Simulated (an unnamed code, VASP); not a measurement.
One calculation of CaO, two programs

```
Ca O
1.0
     3.16830    0.00000    0.00000
    -1.58415    2.74382    0.00000
     0.00000    0.00000    3.05820
Ca O
1 1
Direct
  0.66667 0.33333 0.00000
  0.33333 0.66667 0.50000
```

Alike in both runs: task relaxation of cell and atoms; functional PBE; k mesh 6 × 6 × 6; occupations gaussian, width 0.1 eV; no spin polarisation.

|  | VASP | unnamed code |
| --- | --- | --- |
| version | VASP 6.6.1 | unnamed code |
| potentials or method | VASP PAW PBE potentials, release 64 (Ca_sv, O) | scalar-relativistic, plane waves, PAW |
| plane-wave cutoff (eV) | 600 | 420 |
| valence electrons in the cell | 16 | 16 |

|  | VASP | unnamed code | unnamed code less VASP |
| --- | --- | --- | --- |
| gap on the k mesh at the Fermi level, each at its own relaxed structure (eV) | 3.31 | 3.33 | +0.018 |
| relaxed volume (Å³/atom) | 14.19 | 14.14 | -0.044 |
| relaxed cell length with the largest relative difference (Å) | 3.304 | 3.300 | -0.0041 |
| energy change over the relaxation (meV/atom) | -48 | -45 | +2.1 |

A k mesh can miss the band edges. A hybrid or GW would open this gap; PBE tends to underestimate it.

Time and hardware:

|  | VASP | unnamed code |
| --- | --- | --- |
| wall time | not given | 6.6 s |
| run on | 1 core | 1 thread |
| processor | Intel Xeon 6975P-C (Granite Rapids) | Arm Neoverse V2 |
| launch command | `mpirun -np 1 vasp_std > vasp.out` | `dft run input.yaml --threads 1 --pin off --max-ram 2048MiB --backend cpu --events-out ev --progress --plain --runs-dir out` |

Each time is that of a single run on a shared host, so it is rough. The unnamed code's time covers its whole relaxation, of 7 steps. The unnamed code was a development build.
